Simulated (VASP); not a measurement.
# TiTe₂: convergence, relaxation of the atoms

TiTe₂, slab, 6 atoms in the cell. PBE, relaxation of the atoms; PAW potentials Te, Ti_sv (PBE set). VASP 6.6.1.

Wanted: energy within 1 meV/atom; two shortest distances of each atom within 0.01 Å.

POSCAR:
```
TiTe2
1.0
    3.7770008876      0.0000000000      0.0000000000
   -1.8885004438      3.2709787188      0.0000000000
    0.0000000000      0.0000000000     24.9133488000
Te Ti
4 2
Selective dynamics
Direct
    0.3333330000      0.6666670000      0.3010430000  F F F
    0.6666670000      0.3333330000      0.4381330000  F F F
    0.3296380000      0.6789750000      0.5628810000  T T T
    0.6723630000      0.3339350000      0.7004770000  T T T
    0.0000000000      0.0000000000      0.3695880000  F F F
    0.0114050000      0.0008410000      0.6295990000  T T T
```

The series start from Force threshold EDIFFG (eV/Å): -0.02; Electronic threshold EDIFF (eV): 1e-6; Relaxation method: conjugate gradient, POTIM 0.5; Mixing and least electronic steps: default. Each series keeps the choices made before it, and each single choice may use up half of a tolerance.

## Force threshold EDIFFG (eV/Å)

| Force threshold EDIFFG (eV/Å) | Energy less reference (meV/atom) | Two shortest distances of each atom, largest deviation (Å) | Time (s) |
|---|---|---|---|
| -0.1 | 2.5 | 0.007 | 41 |
| -0.05 | 0.2 | 0.007 | 152 |
| -0.03 | 0.0 | 0.004 | 175 |
| -0.02 | 0.0 | 0.004 | 174 |
| -0.01 | 0.0 | 0.002 | 182 |
| -0.005 | 0.0 | 0.000 | 281 |
| -0.002 (reference) | 0.0 | 0.000 | 284 |

Chosen: -0.03, the loosest value from which every tighter one stays within half of the tolerance.

The chosen run and the next tighter one took the same steps, so the threshold itself isn't tested here.

## Electronic threshold EDIFF (eV)

| Electronic threshold EDIFF (eV) | Energy less reference (meV/atom) | Two shortest distances of each atom, largest deviation (Å) | Time (s) |
|---|---|---|---|
| 0.001 | 0.0 | 0.004 | 86 |
| 0.0001 | -0.1 | 0.006 | 113 |
| 1e-5 | 0.0 | 0.003 | 120 |
| 1e-6 | 0.0 | 0.004 | 175 |
| 1e-7 (reference) | 0.0 | 0.000 | 226 |

Chosen: 1e-5.

## Relaxation method

| Relaxation method | Energy less reference (meV/atom) | Two shortest distances of each atom, largest deviation (Å) | Time (s) |
|---|---|---|---|
| conjugate gradient, POTIM 0.5 | 0.0 | 0.000 | 120 |
| conjugate gradient, POTIM 0.2 | 0.0 | 0.005 | 130 |
| conjugate gradient, POTIM 1.0 | 0.0 | 0.005 | 121 |
| quasi-Newton, POTIM 0.5 | 1.3 | 0.007 | 60 |
| quasi-Newton, POTIM 0.3, 10 steps kept | 0.2 | 0.004 | 100 |
| quasi-Newton, POTIM 0.5, at least 5 electronic steps | 1.3 | 0.007 | 65 |
| damped dynamics, POTIM 0.2, SMASS 0.4 | 1.6 | 0.008 | 111 |
| damped dynamics, POTIM 0.4, SMASS 0.8 | 1.8 | 0.008 | 80 |
| velocity quench, POTIM 0.1 | 1.4 | 0.007 | 102 |

Chosen: quasi-Newton, POTIM 0.3, 10 steps kept; it saves 20.4 s of 120.

## Mixing and least electronic steps

| Mixing and least electronic steps | Energy less reference (meV/atom) | Two shortest distances of each atom, largest deviation (Å) | Time (s) |
|---|---|---|---|
| default | 0.0 | 0.000 | 100 |
| MAXMIX 40 | 0.0 | 0.005 | 102 |
| NELMIN 4 | 0.1 | 0.004 | 100 |
| NELMIN 4, MAXMIX 40 | 0.0 | 0.001 | 78 |
| ALGO Fast | 0.6 | 0.004 | 133 |

Chosen: NELMIN 4, MAXMIX 40; it saves 21.5 s of 100.

## All choices together

| Input | Energy less reference (meV/atom) | Two shortest distances of each atom, largest deviation (Å) | Time (s) |
|---|---|---|---|
| program defaults (naive) | 2.4 | 0.007 | 31 |
| chosen settings | 0.2 | 0.003 | 78 |
| reference settings throughout | 0.0 | 0.000 | 422 |

The tolerance is met.

## The input

INCAR:
```
SYSTEM = TiTe2
  PREC = Normal
  ENCUT = 350
  EDIFF = 1E-5
  ISMEAR = 1
  SIGMA = 0.1
  LREAL = .False.
  LASPH = .True.
  NELM = 100
  ALGO = Normal
  LWAVE = .False.
  LCHARG = .False.
  IBRION = 1
  NSW = 150
  ISIF = 2
  EDIFFG = -0.03
  POTIM = 0.3
  KPAR = 8
  NFREE = 10
  NELMIN = 4
  MAXMIX = 40
```

KPOINTS:
```
k-points
0
Gamma
  7 7 1
```

Commands:
```
cat potpaw_PBE.64/Te/POTCAR potpaw_PBE.64/Ti_sv/POTCAR > POTCAR
mpirun -np 8 vasp_std > vasp.out
```

The chosen input took VASP 6.6.1 78 s on 8 cores (AMD EPYC 9R45 (Zen 5)), a shared host.

## An input that fails: ionic step far too long

VASP's message: internal error in: us.F  at line: 1398 internal ERROR SETYLM_AUG: -28 6 152 8 -29 5 5 If you are not a developer, you should not encounter this problem. Please submit a bug report.

Changes against the starting input:
```
- NELM = 100
- IBRION = 2
- NSW = 150
- POTIM = 0.5
+ NELM = 60
+ IBRION = 3
+ NSW = 30
+ POTIM = 5.0
+ SMASS = 0.4
```
